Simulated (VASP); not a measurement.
# BeS: G0W0 on PBE, by tags set and frequency points

BeS, F-43m (no. 216), 2 atoms in the cell. PBE, GW; PAW potentials S_GW, Be_GW (PBE set).

| Tags set | Frequency points | Quasiparticle gap on the mesh (eV) | Gap of the starting point on the mesh (eV) | Quasiparticle gap at the zone centre (eV) | Starting gap at the zone centre (eV) | Correction of the gap between the band edges on the mesh (eV) | Time (s) |
|---|---|---|---|---|---|---|---|
| NOMEGA = 48, OMEGAMAX left out | 48 | 4.41 | 3.10 | 7.32 | 5.65 | 1.31 | 36 |
| NOMEGA = 48, OMEGAMAX = 30 | 48 | 4.43 | 3.10 | 7.33 | 5.65 | 1.33 | 34 |
| NOMEGA = 96, OMEGAMAX left out | 96 | 4.40 | 3.10 | 7.31 | 5.65 | 1.30 | 37 |
| NOMEGA = 96, OMEGAMAX = 30 | 96 | 4.40 | 3.10 | 7.31 | 5.65 | 1.30 | 36 |
| NOMEGA = 96, OMEGAMAX = 20 | 96 | 4.41 | 3.10 | 7.32 | 5.65 | 1.31 | 35 |
| NOMEGA = 96, OMEGAMAX = 60 | 96 | 4.43 | 3.10 | 7.33 | 5.65 | 1.33 | 33 |
| NOMEGA = 200, OMEGAMAX left out | 200 | 4.39 | 3.10 | 7.30 | 5.65 | 1.29 | 40 |
| NOMEGA = 200, OMEGAMAX = 30 | 200 | 4.40 | 3.10 | 7.30 | 5.65 | 1.30 | 38 |

Limits: the gaps are those between levels on the mesh, so a band edge that lies off it isn't seen.

## Input of the first row

INCAR.step1:
```
SYSTEM = BeS
PREC = Accurate
ENCUT = 300
ISMEAR = 0
SIGMA = 0.05
LASPH = .TRUE.
LREAL = .FALSE.
GGA = PE
ALGO = Normal
EDIFF = 1E-8
NELM = 150
LWAVE = .TRUE.
LCHARG = .FALSE.
KPAR = 4
```

INCAR.step2, as INCAR.step1 but for:
```
- ALGO = Normal
- NELM = 150
+ ALGO = Exact
+ NELM = 1
+ ISTART = 1
+ NBANDS = 132
+ LOPTICS = .TRUE.
```

INCAR.step3:
```
SYSTEM = BeS
PREC = Accurate
ENCUT = 300
ISMEAR = 0
SIGMA = 0.05
LASPH = .TRUE.
LREAL = .FALSE.
GGA = PE
ALGO = EVGW0
NBANDS = 132
NBANDSGW = 8
ENCUTGW = 160
NOMEGA = 48
PRECFOCK = Fast
ISTART = 1
LWAVE = .FALSE.
LCHARG = .FALSE.
NELMGW = 1
KPAR = 4
```

KPOINTS:
```
k-points
0
Gamma
  4 4 4
```

POSCAR:
```
BeS
1.0
    0.0000000000      2.4250000000      2.4250000000
    2.4250000000      0.0000000000      2.4250000000
    2.4250000000      2.4250000000      0.0000000000
S Be
1 1
Direct
    0.7500000000      0.7500000000      0.7500000000
    0.0000000000      0.0000000000      0.0000000000
```

Commands (each step's output is kept before the next begins):
```
cat potpaw_PBE.64/S_GW/POTCAR potpaw_PBE.64/Be_GW/POTCAR > POTCAR
cp INCAR.step1 INCAR
mpirun -np 4 vasp_std > vasp.out
cp INCAR.step2 INCAR
mpirun -np 4 vasp_std > vasp.out
cp INCAR.step3 INCAR
mpirun -np 4 vasp_std > vasp.out
```

Changes of the last row against the first:
```
(step 3)
- NOMEGA = 48
+ NOMEGA = 200
+ OMEGAMAX = 30
```

VASP 6.6.1 took 36 s on 4 cores (AMD EPYC 7R43 (Zen 3)), a shared host.
